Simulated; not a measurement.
The calculation used DFT PBE, scalar-relativistic, plane waves, PAW. Settings: cutoff 420 eV, Γ-centred meshes spaced at most about 0.3 Å⁻¹, and about 0.25 Å⁻¹ or finer for metals (2π included), Gaussian smearing. No spin polarisation.

Temperature and zero-point effects are left out.

Two forms of SiBr₅ were relaxed alike.

A.

```cif
data_structure
_symmetry_space_group_name_H-M 'Immm'
_symmetry_Int_Tables_number 71
_cell_length_a 5.2876
_cell_length_b 6.7948
_cell_length_c 13.1936
_cell_angle_alpha 90.000
_cell_angle_beta 90.000
_cell_angle_gamma 90.000
_cell_volume 474.03
loop_
_atom_site_label
_atom_site_type_symbol
_atom_site_symmetry_multiplicity
_atom_site_Wyckoff_symbol
_atom_site_fract_x
_atom_site_fract_y
_atom_site_fract_z
_atom_site_occupancy
Si1 Si 2 a 0.00000 0.00000 0.00000 1
Br1 Br 2 b 0.50000 0.00000 0.00000 1
Br2 Br 8 l 0.50000 0.26006 0.62581 1
```

B.

```cif
data_structure
_symmetry_space_group_name_H-M 'P-3m1'
_symmetry_Int_Tables_number 164
_cell_length_a 8.6286
_cell_length_b 8.6286
_cell_length_c 10.9573
_cell_angle_alpha 90.000
_cell_angle_beta 90.000
_cell_angle_gamma 120.000
_cell_volume 706.50
loop_
_atom_site_label
_atom_site_type_symbol
_atom_site_symmetry_multiplicity
_atom_site_Wyckoff_symbol
_atom_site_fract_x
_atom_site_fract_y
_atom_site_fract_z
_atom_site_occupancy
Si1 Si 2 d 0.66667 0.33333 0.27322 1
Br1 Br 2 c 0.00000 0.00000 0.10519 1
Br2 Br 6 i 0.52724 0.47276 0.20522 1
Br3 Br 2 d 0.66667 0.33333 0.47496 1
```

Question: Which would you expect to be lower, and how large is the difference?

Answer: B is lower, by 0.35 eV/atom. A has space group Immm (No. 71), 39.5 Å³/atom and no gap on its mesh; B has space group P-3m1 (No. 164), 58.9 Å³/atom and a gap of 2.14 eV. Counting Br atoms around Si (those within 1.25 times the shortest such distance or 1.15 times the sum of covalent radii, 1.27 where that leaves under three; a plus sign parts nearer from farther groups), A has Si 4+2 and B has Si 4. B holds Br–Br pairs (shortest 2.31 Å); in A the shortest Br–Br distance is 3.26 Å. In A, around Si lie 4 Br at 2.33 Å and 2 Br at 2.64 Å; Br on a site of symmetry mmm is surrounded by 2 Si at 2.64 Å; Br on a site of symmetry m is surrounded by 1 Si at 2.33 Å. In B, Si is surrounded by 4 Br at 2.21 Å; Br on a site of symmetry 3m has 1 Br at 2.31 Å; around Br on a site of symmetry m lies 1 Si at 2.21 Å; 1 more site not described. Both come from invented guesses.

No dispersion correction is applied, so the spacing and binding between layers, chains or molecules are poorly described (Immm, P-3m1), and this can change margins and order among such cells. Kohn–Sham gaps at this level usually fall short of measured ones. In Immm an odd number of electrons in the primitive cell allows no gap without spin; a larger cell or a magnetic state could open one. Cells relaxed within their symmetry can be saddle points.
